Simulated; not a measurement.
A series in volume scale on ZnSe

Results calculated with an electronic-structure code, not measured. Periodic Kohn-Sham DFT of a crystal at fixed atoms, scaled to volume_scale times the given cell; pressure positive in compression, energy less spherical unpolarised free atoms, largest_vzz the field gradient of largest size among the nuclei.

The cell before it is scaled or strained (space group Fm-3m, No. 225):
```
CELL_PARAMETERS angstrom
0.00000 2.68360 2.68360
2.68360 0.00000 2.68360
2.68360 2.68360 0.00000
ATOMIC_POSITIONS crystal
Zn 0.00000 0.00000 0.00000
Se 0.50000 0.50000 0.50000
```

Settings of every row: method all-electron LAPW; functional PBE; relativity scalar; k mesh 13x13x13; filling fermi-dirac; smearing width 0.08 eV; basis error target 0.5 meV/atom; nucleus gaussian.

Atom start moment: 0 on all atoms.

Limits: the cell comes from a prototype or a list of computed structures and needn't be the stable phase.

| row | volume scale | V (Å³/atom) | pressure (GPa) | energy less free atoms (eV/atom) |
| --- | --- | --- | --- | --- |
| 1 | 0.9405 | 18.177 | 5.037 | -2.6916 |
| 2 | 0.97 | 18.747 | ? | ? |
| 3 | 1 | 19.327 | 0.062 | -2.7088 |
| 4 | 1.03 | 19.906 | -1.879 | -2.7054 |
| 5 | 1.06 | 20.486 | -3.518 | -2.6956 |

Question: what pressure and energy less free atoms should row 2 give?

Worked fit of pressure. Take u = (V_r/V)^(2/3) − 1 with V_r = 19.617 Å³ an atom, which is twice the finite (Eulerian) strain; such expansions in the strain, on which the Birch-Murnaghan equation of state is built, carry the rest volume and the bulk modulus. The shown rows have u = 0.05214, 0.00998, -0.0097, -0.02848. Least squares give pressure = −0.9526 + 98.808 × u + 308.03 × u² GPa; a straight line predicts inner rows, each left out in turn, worse (root mean square 0.31 against 0.0062 GPa). The rows lie off it by 0.000, -0.002, 0.003, -0.001. The pressure vanishes at u = 0.0094, or V = 19.34 Å³ an atom, and there the bulk modulus at fixed shape and fractions is B = −V dP/dV = (2/3)(1 + u) dP/du = 70.4 GPa. The withheld row has u = 0.0307, so the fit gives −0.9526 + 98.808 × (0.0307) + 308.03 × (0.0307)² = 2.371 GPa.

The calculation gave 2.362 GPa. The fit lies 0.009 GPa (0.11 % of the column's range) above it; its largest miss of a shown row is 0.003 GPa.

Worked fit of energy less free atoms. Take u = (V_r/V)^(2/3) − 1 with V_r = 19.617 Å³ an atom, which is twice the finite (Eulerian) strain; such expansions in the strain, on which the Birch-Murnaghan equation of state is built, carry the rest volume and the bulk modulus. The shown rows have u = 0.05214, 0.00998, -0.0097, -0.02848. Least squares give energy less free atoms = −2.70798 − 0.1707 × u + 9.299 × u² eV/atom; a straight line predicts inner rows, each left out in turn, worse (root mean square 0.0092 against 0.00011 eV/atom). All shown rows lie on it to the printed digit. Its lowest point lies at u = 0.0092, or V = 19.35 Å³ an atom, and the curvature there gives the bulk modulus at fixed shape and fractions, B = (4/9)(1 + u)² E″(u)/V = 69.7 GPa. The withheld row has u = 0.0307, so the fit gives −2.70798 − 0.1707 × (0.0307) + 9.299 × (0.0307)² = -2.7045 eV/atom.

The calculation gave -2.7046 eV/atom. The fit lies 0.0001 eV/atom (0.58 % of the column's range) above it, one unit of the last digit.

Cost: 5 timed runs behind this (inputs of 2 atoms) took 26 to 32 s of wall time each (median 26 s), on one thread (processor not recorded). Launch command: `dft run input.yaml --threads 1 --pin off --max-ram 2048MiB --backend cpu --events-out ev --progress --plain --runs-dir out`. The program was a development build.
